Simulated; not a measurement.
LaCu2 (AlB2-type structure)

Computed with an electronic-structure code (plane waves, PAW, 420 eV cutoff): PBEsol, scalar-relativistic, no spin polarisation, Γ-centred 10×10×8 mesh, 0.05 eV Gaussian smearing. The datasets are the program's generated set soft_2.

```xyz
3
Lattice="4.2505 0.0000 0.0000 -2.1252 3.6810 0.0000 0.0000 0.0000 3.8087" Properties=species:S:1:pos:R:3 pbc="T T T"
La    0.0000    0.0000    0.0000
Cu    0.0000    2.4540    1.9043
Cu    2.1252    1.2270    1.9043
```

The start was a prototype's sites filled with these elements; the Crystallography Open Database holds the compound in this structure.

Cell and atoms are those of this level's equilibrium.

The cell has space group P6/mmm (read at 0.01 Å). In it the stress is 0.02, 0.02, -0.01, 0.00, 0.00, 0.00 GPa and the largest force component 0.000 eV/Å. Each change below starts from this cell, without further relaxation. Stress is in GPa, positive in compression, in the order xx, yy, zz, yz, xz, xy; energies are counted from the cell above and are free energies with the smearing's entropy, which match forces and stress in a metal.

**Question.** What happens when atom 1 (La) is moved by 0.08 Å along y?

**Answer.** The energy changes by 12.0 meV per cell, and the force on it along the shift is -0.301 eV/Å (−F/u = 3.76 eV/Å²). Stress: 0.06, 0.08, 0.15, 0.00, 0.00, 0.00.
| atom | Fx (eV/Å) | Fy | Fz |
| --- | --- | --- | --- |
| La1 | 0.000 | -0.301 | 0.000 |
| Cu2 | 0.000 | 0.158 | 0.000 |
| Cu3 | 0.000 | 0.143 | 0.000 |
In a harmonic crystal the energy would rise by −½F·u = ½ × 3.76 × 0.08² eV = 12.0 meV, which matches.

**Question.** What stress follows from an engineering strain of 2 % in xz, atoms carried along?

**Answer.** 0.04, 0.02, 0.03, 0.00, -0.47, 0.00 GPa; the energy changes by 1.7 meV per cell.
The change of the stress over the strain gives a clamped-atom stiffness of about 24 GPa for this component.
In a harmonic crystal the energy would rise by V(½Cε² − σ₀ε), with σ₀ the stress of the unstrained cell, = 1.8 meV, which matches.

For elements this heavy, spin–orbit coupling would shift levels and gaps; it isn't included here. The relaxed cell is 5 % smaller in volume than the cell of this structure in the Crystallography Open Database (20.81 Å³/atom, 1977).

Cost: 3 timed runs behind this (PBEsol single point; inputs of 3 atoms) needed 9.6 to 15 s of wall time each, on 4 threads (processor not recorded). The program was a development build.
